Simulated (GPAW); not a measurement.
A run of GPAW 26.7.0 is set up as follows.

File run.py:

```python
from ase.dft.bandgap import bandgap
from ase.io import read, write
from ase.units import GPa
from gpaw import GPAW, PW

atoms = read('POSCAR')

calc = GPAW(mode=PW(600),
            xc='PBE',
            kpts={'size': (8, 8, 8), 'gamma': True},
            occupations={'name': 'fermi-dirac', 'width': 0.05},
            setups={'Pd': ':d,6.0'},
            nbands=20,
            convergence={'density': 1e-05, 'energy': 1e-05},
            maxiter=150,
            txt='gpaw.txt')
atoms.calc = calc
energy = atoms.get_potential_energy()
forces = atoms.get_forces()
stress = atoms.get_stress()
calc.write('gs.gpw')
write('result.traj', atoms)
print(f'Energy: {energy:.6f} eV')
print('Forces (eV/A):')
print(forces.round(4))
print('Stress (GPa):', (stress / GPa).round(3))
print('Fermi level:', round(calc.get_fermi_level(), 4), 'eV')
print(f'Gap: {bandgap(calc)[0]:.4f} eV, direct: {bandgap(calc, direct=True)[0]:.4f} eV')
```

Contents of POSCAR:

```
GePd
1.0
    3.1716700000      0.0000000000      0.0000000000
    0.0000000000      3.1716700000      0.0000000000
    0.0000000000      0.0000000000      3.1716700000
Ge Pd
1 1
Direct
    0.0000000000      0.0000000000      0.0000000000
    0.5000000000      0.5000000000      0.5000000000
```

Potentials or basis: GPAW PAW data sets (gpaw-data 1.2.1), pw.

Launch:

```bash
$ OMP_NUM_THREADS=1 python run.py
```

Problem. Estimate the band gap on the k mesh.

Solution. None (metal or under the smearing width).

Problem. Predict the pressure.

Solution. -0.2 GPa.

Caveat: U without spin polarisation on a metal has little footing; the U is typed as a test and isn't derived for this compound.

Timing: the PBE+U single point behind this (2 atoms in its input) took 12 s (wall time) on one thread of Arm Neoverse V2. The host was shared with other jobs, which can slow a run.
